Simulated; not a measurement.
A relaxed cell of Ti5Ge3 is given with its symmetry left out. The cell was found from a proposed guess, not taken from experiment.

All numbers below come from DFT PBE, scalar-relativistic, plane waves, PAW. Cutoff 420 eV, Γ-centred mesh, Gaussian smearing, no spin polarisation.

```yaml
crystal:
  lattice:
    - [-5.02936, 5.02936, 2.53978]
    - [5.02936, -5.02936, 2.53978]
    - [5.02936, 5.02936, -2.53978]
  atoms:
    - { symbol: Ti, position: [0.27963, 0.42094, 0.70057] }
    - { symbol: Ti, position: [0.92094, 0.77963, 0.70057] }
    - { symbol: Ti, position: [0.72037, 0.57906, 0.29943] }
    - { symbol: Ti, position: [0.07906, 0.22037, 0.29943] }
    - { symbol: Ti, position: [0.22037, 0.92094, 0.14131] }
    - { symbol: Ti, position: [0.57906, 0.27963, 0.85869] }
    - { symbol: Ti, position: [0.75000, 0.25000, 0.50000] }
    - { symbol: Ti, position: [0.25000, 0.75000, 0.50000] }
    - { symbol: Ti, position: [0.77963, 0.07906, 0.85869] }
    - { symbol: Ti, position: [0.42094, 0.72037, 0.14131] }
    - { symbol: Ge, position: [0.25000, 0.25000, 0.00000] }
    - { symbol: Ge, position: [0.75000, 0.75000, 0.00000] }
    - { symbol: Ge, position: [0.16196, 0.66196, 0.82392] }
    - { symbol: Ge, position: [0.83804, 0.33804, 0.17608] }
    - { symbol: Ge, position: [0.33804, 0.16196, 0.50000] }
    - { symbol: Ge, position: [0.66196, 0.83804, 0.50000] }
```

Energies over the elements count from the elements' standard structures at the same level, with no fitted energy shifts.

**Question.** What space group does it have?

**Answer.** I4/mcm (No. 140). Conventional cell: a = 10.059 Å, c = 5.080 Å. Ti on a site of symmetry m is surrounded by 4 Ge at 2.67–2.70 Å, 3 Ti at 2.85–3.00 Å, 2 Ge at 2.92 Å and 6 Ti at 3.19–3.33 Å; around Ti on a site of symmetry -42m lie 2 Ti at 2.54 Å, 4 Ge at 2.63 Å and 8 Ti at 3.19 Å; Ge on a site of symmetry 422 has 2 Ge at 2.54 Å and 8 Ti at 2.68 Å; Ge on a site of symmetry m2m has 6 Ti at 2.63–2.70 Å and 4 Ti at 2.92 Å.

**Question.** How far does it lie from the elements in energy?

**Answer.** −0.67 eV/atom.

**Question.** Is it a metal?

**Answer.** Yes, bands cross the Fermi level on the 8×8×8 mesh.

The last run used an 8×8×8 mesh for its 16-atom cell and Gaussian smearing of 0.10 eV. Symmetry constrained the relaxation, so the result can be a saddle point. Another cell of the same search, in P6_3/mcm, lies 29 meV/atom lower, so this cell isn't the stable form at this level.

Wall times with 16 atoms in the input, where recorded: PBE single point, 64 s; PBE cell relaxation (3 runs), 59 s to 4.6 min each. They ran on one thread of Intel Xeon 6975P-C (Granite Rapids). Launch command: `dft run input.yaml --threads 1 --pin off --max-ram 2560MiB --backend cpu --events-out ev --progress --plain --runs-dir out`. Each time covers all that its run computed. The hosts were shared, and the program was a development build.
